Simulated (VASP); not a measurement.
# SiGe15 (F-43m) in VASP: band structure with PBEsol

Aim: the band structure of SiGe15 with PBEsol.

Program: VASP 6.6.1. These are calculated values, not measurements. Logs are shortened: lines on timing, memory, paths and dates and some standing lists are left out, and cuts for length are marked.

## (1) The structure

Symmetry: F-43m, No. 216, cubic system. Conventional cell: a = 11.313 Å, b = 11.313 Å, c = 11.313 Å, α = 90.00°, β = 90.00°, γ = 90.00°. Si (site symmetry -43m) has 4 Ge at 2.42 Å as nearest neighbours. Ge (site symmetry 2mm) has 4 Ge at 2.45 to 2.46 Å as nearest neighbours. Around Ge (site symmetry -43m) lie 4 Ge at 2.45 Å. Around Ge (site symmetry 3m) lie 1 Si at 2.42 Å and 3 Ge at 2.46 Å. Ge (site symmetry 3m) has 4 Ge at 2.45 Å as nearest neighbours.

The cell was built by a generator and needn't be a form met in nature.

## (2) Band structure, PBEsol

The input, INCAR:

```
SYSTEM = SiGe15
  ALGO = Fast
  EDIFF = 1E-7
  ENCUT = 520
  GGA = PS
  ICORELEVEL = 1
  ISIF = 2
  ISMEAR = 0
  KPAR = 4
  LASPH = .TRUE.
  LCHARG = .FALSE.
  LREAL = .FALSE.
  LWAVE = .FALSE.
  NBANDS = 121
  NELM = 80
  PREC = Accurate
  SIGMA = 0.03
```

The input, KPOINTS:

```
k-points
0
G
  6 6 6
  0 0 0
```

The input, POSCAR:

```
SiGe15                                  
1.0
    0.0000000000      5.6563610790     -5.6563610790
    5.6563610790      5.6563610790     -0.0000000000
    5.6563610790      0.0000000000     -5.6563610790
  Si              Ge            
     1    15
Direct
     0.5000000000000000    0.0000000000000000    0.5000000000000000
     0.4999929415247734    0.5000070584752266    0.4999929415247734
     0.0000070584752268    0.9999929415247735    0.4999929415247734
     0.0000070584752268    0.5000070584752266    0.4999929415247734
     0.4999929415247734    0.9999929415247735    0.0000070584752268
     0.4999929415247734    0.5000070584752266    0.0000070584752268
     0.0000070584752268    0.9999929415247735    0.0000070584752268
     0.0000000000000000    0.5000000000000000    0.0000000000000000
     0.3765161335221036    0.3704515994336964    0.3765161335221036
     0.3765161335221036    0.8765161335221034    0.3765161335221036
     0.8749588812041461    0.3749588812041463    0.3751233563875685
     0.8704515994336965    0.8765161335221034    0.3765161335221036
     0.3751233563875685    0.3749588812041463    0.8749588812041461
     0.3765161335221036    0.8765161335221034    0.8704515994336965
     0.8749588812041461    0.3749588812041463    0.8749588812041461
     0.8749588812041461    0.8751233563875684    0.8749588812041461
```

The input, KPOINTS_OPT:

```
explicit points
6
Reciprocal
 0.0000000000  0.0000000000  0.0000000000 1
 0.3750000000  0.3750000000  0.7500000000 1
 0.5000000000  0.5000000000  0.5000000000 1
 0.6250000000  0.2500000000  0.6250000000 1
 0.5000000000  0.2500000000  0.7500000000 1
 0.5000000000  0.0000000000  0.5000000000 1
```

Potentials or basis: VASP PAW PBE potentials, release 64 (Si, Ge_d).

Command:

```bash
$ cat potpaw_PBE.64/Si/POTCAR potpaw_PBE.64/Ge_d/POTCAR > POTCAR
$ mpirun -np 4 vasp_std > vasp.out
```

OUTCAR:

```text
SYSTEM = SiGe15
   EDIFF = 1E-7
   ENCUT = 520
   GGA = PS
   ISIF = 2
   ISMEAR = 0
   LASPH = .TRUE.
   LREAL = .FALSE.
   NELM = 80
   PREC = Accurate

 ion  position               nearest neighbor table
   1  0.500  0.000  0.500-   9 2.42  12 2.42  14 2.42  10 2.42
   2  0.500  0.500  0.500-  11 2.45  13 2.45   9 2.46  10 2.46
   3  0.000  1.000  0.500-  11 2.45  16 2.45  12 2.46  10 2.46
   4  0.000  0.500  0.500-  15 2.45  11 2.45  12 2.46   9 2.46
   5  0.500  1.000  0.000-  13 2.45  16 2.45  14 2.46  10 2.46
   6  0.500  0.500  0.000-  15 2.45  13 2.45  14 2.46   9 2.46
[... 8 lines left out ...]
  15  0.875  0.375  0.875-   4 2.45   6 2.45   7 2.45   8 2.45
  16  0.875  0.875  0.875-   3 2.45   5 2.45   7 2.45   8 2.45

  LATTYP: Found a face centered cubic cell.
 ALAT       =    11.3127221580

  Lattice vectors:

 A1 = (   0.0000000000,   5.6563610790,  -5.6563610790)
 A2 = (   5.6563610790,   5.6563610790,   0.0000000000)
 A3 = (   5.6563610790,   0.0000000000,  -5.6563610790)

Analysis of symmetry for initial positions (statically):
=====================================================================
 Subroutine PRICEL returns:
 Original cell was already a primitive cell.

 Routine SETGRP: Setting up the symmetry group for a
 face centered cubic supercell.

 Subroutine GETGRP returns: Found 24 space group operations
 (whereof  4 operations were pure point group operations)
 out of a pool of 48 trial point group operations.

The static configuration has the point symmetry C_2v.
 The point group associated with its full space group is T_d .

Analysis of symmetry for dynamics (positions and initial velocities):
=====================================================================
 Subroutine PRICEL returns:
 Original cell was already a primitive cell.

 Routine SETGRP: Setting up the symmetry group for a
 face centered cubic supercell.

 Subroutine GETGRP returns: Found 24 space group operations
 (whereof  4 operations were pure point group operations)
 out of a pool of 48 trial point group operations.

The dynamic configuration has the point symmetry C_2v.
 The point group associated with its full space group is T_d .

 Subroutine INISYM returns: Found 24 space group operations
 (whereof  4 operations are pure point group operations),
 and found     1 'primitive' translations

[... 129 lines left out ...]
   EFERMI_NEDOS =   21; number of points for ismear=-14 and -15
   IALGO  =     68    algorithm
   IMIX   =      4    mixing-type and parameters
     AMIX     =   0.40;   BMIX     =  1.00
     AMIX_MAG =   1.60;   BMIX_MAG =  1.00
  volume/ion in A,a.u.               =      22.62       152.66
  Fermi-wavevector in a.u.,A,eV,Ry     =   1.374039  2.596557 25.687559  1.887982
  Thomas-Fermi vector in A             =   2.499501
   LORBIT       =      0    0 simple, 1 ext, 2 COOP (PROOUT), +10 PAW based schemes
   GGA     = PS    functional components
   LHFCALC =     F    Hartree Fock is set to
   AEXX    =    0.0000 exact exchange contribution
   IVDW    =     0    specifies the selected vdW correction
   LEPSILON=     F    determine dielectric tensor
   LRPA    =     F    only Hartree local field effects (RPA)
 non-spin polarized calculation
 RMM-DIIS sequential band-by-band and
 Gauss-broadening in eV      SIGMA  =   0.03
  energy-cutoff  :      520.00
  volume of cell :      361.94
 maximum number of plane-waves:      9767
   NGX = 29   NGY = 29   NGZ = 29

 number of electron     214.0000124 magnetization

 Free energy of the ion-electron system (eV)
  ---------------------------------------------------
  ext. energy  EPLUGINS =         0.00000000
  ---------------------------------------------------
  free energy    TOTEN  =       -79.75000386 eV

  energy without entropy =      -79.74998912  energy(sigma->0) =      -79.74999649

 the core state eigenenergies are
   1-  1s  -1775.8148  2s   -129.6926  2p    -85.7258
   2-  1s -10950.2560  2s  -1362.0725  2p  -1188.9360  3s   -158.9196  3p   -106.0466

   3-  1s -10950.2560  2s  -1362.0725  2p  -1188.9360  3s   -158.9196  3p   -106.0466

   4-  1s -10950.2560  2s  -1362.0725  2p  -1188.9360  3s   -158.9196  3p   -106.0466
[... 21 lines left out ...]
  15-  1s -10950.2293  2s  -1362.0489  2p  -1188.9120  3s   -158.8973  3p   -106.0244

  16-  1s -10950.2293  2s  -1362.0489  2p  -1188.9120  3s   -158.8973  3p   -106.0244

 E-fermi :   4.8938     XC(G=0): -10.0675

 val. band max:        4.8385044374   @ k =   0.0000   0.0000   0.0000
 cond. band min:       4.9407064499   @ k =   0.0000   0.0000   0.0000
 fundamental gap:      0.1022020125
 Fermi energy:         4.8938292653

 k-point     1 :       0.0000    0.0000    0.0000
  band No.  band energies     occupation
      1     -19.9054      2.00000
      2     -19.9054      2.00000
      3     -19.9054      2.00000
      4     -19.8971      2.00000
      5     -19.8971      2.00000
      6     -19.8971      2.00000
[... 1941 lines left out ...]
    118       8.0329      0.00000
    119       8.0496      0.00000
 [bands above 119 left out]

------------------------ aborting loop because EDIFF is reached ----------------------------------------

  FORCE on cell =-STRESS in cart. coord.  units (eV):
  Direction    XX          YY          ZZ          XY          YZ          ZX
  --------------------------------------------------------------------------------------
  -------------------------------------------------------------------------------------
  Total       -0.1242224     -0.1242224     -0.1242224      0.0000000     -0.0000000     -0.0000000
  in kB       -0.5498815     -0.5498815     -0.5498815      0.0000000     -0.0000000     -0.0000000
  external PRESSURE =      -0.5498815 kB  Pullay stress =       0.0000000 kB

 VOLUME and BASIS-vectors are now :
 -----------------------------------------------------------------------------
  energy-cutoff  :      520.00
  volume of cell :      361.94
      direct lattice vectors                 reciprocal lattice vectors
     0.000000000  5.656361079 -5.656361079    -0.088396054  0.088396054 -0.088396054
     5.656361079  5.656361079  0.000000000     0.088396054  0.088396054  0.088396054
     5.656361079  0.000000000 -5.656361079     0.088396054 -0.088396054 -0.088396054

 POSITION                                       TOTAL-FORCE (eV/Angst)
 -----------------------------------------------------------------------------------
      2.82818      2.82818     -5.65636         0.000000      0.000000      0.000000
      5.65636      5.65636     -5.65628         0.000000      0.000000      0.002865
      8.48446      5.65636     -2.82818        -0.002865      0.000000      0.000000
      5.65636      2.82826     -2.82818         0.000000      0.002865      0.000000
      5.65636      8.48446     -2.82818         0.000000     -0.002865      0.000000
      2.82826      5.65636     -2.82818         0.002865      0.000000      0.000000
[... 8 lines left out ...]
      7.06999      7.06999     -9.89817        -0.001129     -0.001129      0.001129
      9.89910      9.89910     -9.89817         0.001129      0.001129      0.001129
 -----------------------------------------------------------------------------------
    total drift:                                0.000004      0.000004     -0.000004

  FREE ENERGIE OF THE ION-ELECTRON SYSTEM (eV)
  ---------------------------------------------------
  free  energy   TOTEN  =       -79.7500038569 eV

  energy  without entropy=      -79.7499891231  energy(sigma->0) =      -79.74999649
```

OSZICAR:

```text
N       E                     dE             d eps       ncg     rms          rms(c)
DAV:   1     0.341178766383E+04    0.34118E+04   -0.90367E+04  4440   0.481E+03
DAV:   2     0.696842838144E+03   -0.27149E+04   -0.26465E+04  3872   0.126E+03
[... 17 lines left out ...]
       N       E                     dE             ncg
DAV:   1     0.987403602085E+04   -0.17510E+05     1660
DAV:   2    -0.623096534682E+04   -0.16105E+05     1452
DAV:   3    -0.101205797742E+05   -0.38896E+04     1460
DAV:   4    -0.107425555895E+05   -0.62198E+03     1627
DAV:   5    -0.107805093715E+05   -0.37954E+02     1631
DAV:   6    -0.107815950255E+05   -0.10857E+01     2048
DAV:   7    -0.107816315981E+05   -0.36573E-01     2063
DAV:   8    -0.107816328197E+05   -0.12216E-02     2064
DAV:   9    -0.107816328759E+05   -0.56210E-04     1712
DAV:  10    -0.107816328784E+05   -0.24216E-05     1232
DAV:  11    -0.107816328784E+05   -0.93840E-07     1103
```

stdout:

```text
POSCAR found type information on POSCAR SiGe
 POSCAR found :  2 types and      16 ions
 scaLAPACK will be used
 -----------------------------------------------------------------------------
[... 16 lines left out ...]
 num prob  num prob  num prob  num prob  num prob  num prob  num prob  num prob  num prob  num prob  num prob  num prob  num prob  num prob  num prob  num prob  num prob  num prob  num prob  num prob  num prob RMM:  17    -0.797500039106E+02    0.29985E-06   -0.43115E-07  2959   0.331E-03    0.101E-03
 num prob  num prob  num prob  num prob  num prob  num prob  num prob  num prob  num prob  num prob  num prob  num prob  num prob  num prob  num prob  num prob  num prob  num prob  num prob  num prob  num prob  num prob  num prob  num prob RMM:  18    -0.797500038569E+02    0.53653E-07   -0.14973E-07  2609   0.145E-03
 Start KPOINTS_OPT (optional k-point list driver)
k-point batch [1-6\6]
```

Run time: 4.9 min. Hardware: 4 MPI ranks of Intel Xeon Platinum 8488C (Sapphire Rapids), shared host; peak memory 0.93 GiB.

Results:

```yaml
Free_energy: -79.7500 eV
Pressure: -0.1 GPa
Band_gap_on_the_k_mesh: 0.10 eV, direct
Band_gap_along_the_path: 0.10 eV, direct
```

Forces in eV/Å, atoms in the order of the input:
```
Si   0.000  0.000  0.000
Ge   0.000  0.000  0.003
Ge  -0.003  0.000  0.000
Ge   0.000  0.003  0.000
Ge   0.000 -0.003  0.000
Ge   0.003  0.000  0.000
Ge   0.000  0.000 -0.003
Ge   0.000  0.000  0.000
Ge   0.001  0.001  0.001
Ge  -0.001 -0.001  0.001
Ge   0.001 -0.001 -0.001
Ge  -0.001  0.001 -0.001
Ge  -0.001  0.001 -0.001
Ge   0.001 -0.001 -0.001
Ge  -0.001 -0.001  0.001
Ge   0.001  0.001  0.001
```

Core levels (eV, on the scale of the bands):
```csv
atom,levels
1 Si,"1s -1775.8, 2s -129.7, 2p -85.7"
2 Ge,"1s -10950.3, 2s -1362.1, 2p -1188.9, 3s -158.9, 3p -106.0"
3 Ge,"1s -10950.3, 2s -1362.1, 2p -1188.9, 3s -158.9, 3p -106.0"
4 Ge,"1s -10950.3, 2s -1362.1, 2p -1188.9, 3s -158.9, 3p -106.0"
5 Ge,"1s -10950.3, 2s -1362.1, 2p -1188.9, 3s -158.9, 3p -106.0"
6 Ge,"1s -10950.3, 2s -1362.1, 2p -1188.9, 3s -158.9, 3p -106.0"
```

Caveat: the PAW data sets were made with another functional, which shifts forces and pressure a little.
